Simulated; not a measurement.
This guess for Co₃Sn₂ is about to be relaxed.

```xyz
5
Lattice="5.7918 0.0000 0.0000 0.0000 2.8084 2.7009 0.0000 -2.8084 2.7009" Properties=species:S:1:pos:R:3 pbc="T T T"
Co    1.8480    0.0000    4.5693
Co    3.9438    0.0000    4.5693
Co    0.0000    0.0000    3.1952
Sn    2.8959   -1.3615    1.9151
Sn    2.8959    1.3615    1.9151
```

Method: DFT PBE, scalar-relativistic, plane waves, PAW. Cutoff 420 eV, Gaussian smearing, Γ-centred meshes. Cell and atoms relax first on a coarse mesh and then on a finer one. In between, the cell is made exact in the group found at 0.06 Å. In metals the finer mesh still leaves noise of several meV/atom or more. The steps can't lower the symmetry of their start, moments included. Collinear spin, starting moments -3 3 -3 0 0 μB in the order of the atoms.

A guess keeps its type if space group and coordination stay and the shape of the cell changes little (axis ratios within about 15 %, angles within 6°); the volume may change.

Task: Will the relaxed cell still be of the starting type?

Result: It doesn't keep its type. The symmetry goes from Amm2 (No. 38) to C2/m (No. 12). The volume per atom shrinks by 8.9 %, from 17.6 to 16.0 Å³. The shortest distance goes from 1.79 Å (Co–Sn) to 2.37 Å (Co–Co). Counting neighbours within 15 % of an atom's shortest distance, the start has Co 2, Sn 2 and the end Co 4/6, Sn 8. In detail, at the end Co on a site of symmetry m has 2 Co at 2.37–2.48 Å, 2 Sn at 2.59 Å, 1 Co at 2.74 Å and 4 Sn at 2.76–2.89 Å; around Co on a site of symmetry 2/m lie 2 Co at 2.48 Å and 4 Sn at 2.57 Å; around Sn lie 4 Co at 2.57–2.59 Å, 4 Co at 2.76–2.89 Å and 2 Sn at 3.02 Å.

```yaml
crystal:
  lattice:
    - [3.46442, -3.02490, 0.00000]
    - [3.46442, 3.02490, 0.00000]
    - [-1.83861, 0.00000, 3.81937]
  atoms:
    - { symbol: Co, position: [0.11329, 0.11329, 0.85675] }
    - { symbol: Co, position: [0.88671, 0.88671, 0.14325] }
    - { symbol: Co, position: [0.50000, 0.50000, 0.00000] }
    - { symbol: Sn, position: [0.50000, 0.00000, 0.50000] }
    - { symbol: Sn, position: [0.00000, 0.50000, 0.50000] }
```

Formation energies are uncorrected and refer to the elements' standard structures at the same level. The references include grey tin.

Task: At what energy does it end?

Result: +0.34 eV/atom. The separate elements lie lower, so it is unstable against them.

The last run used collinear spin, a 10×10×10 mesh for its 5-atom cell and Gaussian smearing of 0.10 eV. The magnetic state reached may not be the lowest. Symmetry constrained the relaxation, so the result can be a saddle point.

In counts of neighbours, a slash parts the counts of unlike sites.

Wall-clock times with 5 atoms in the input, where recorded: PBE single point, 8.2 s; PBE cell relaxation (2 runs), 1.7 to 3.6 min each. They ran on 4 threads of Intel Xeon 6975P-C (Granite Rapids). Launch command: `dft run input.yaml --threads 4 --pin off --max-ram 8192MiB --backend cpu --events-out ev --progress --plain --runs-dir out`. The times give a sense of scale, and aren't a controlled comparison. The hosts were shared, and the program was a development build.
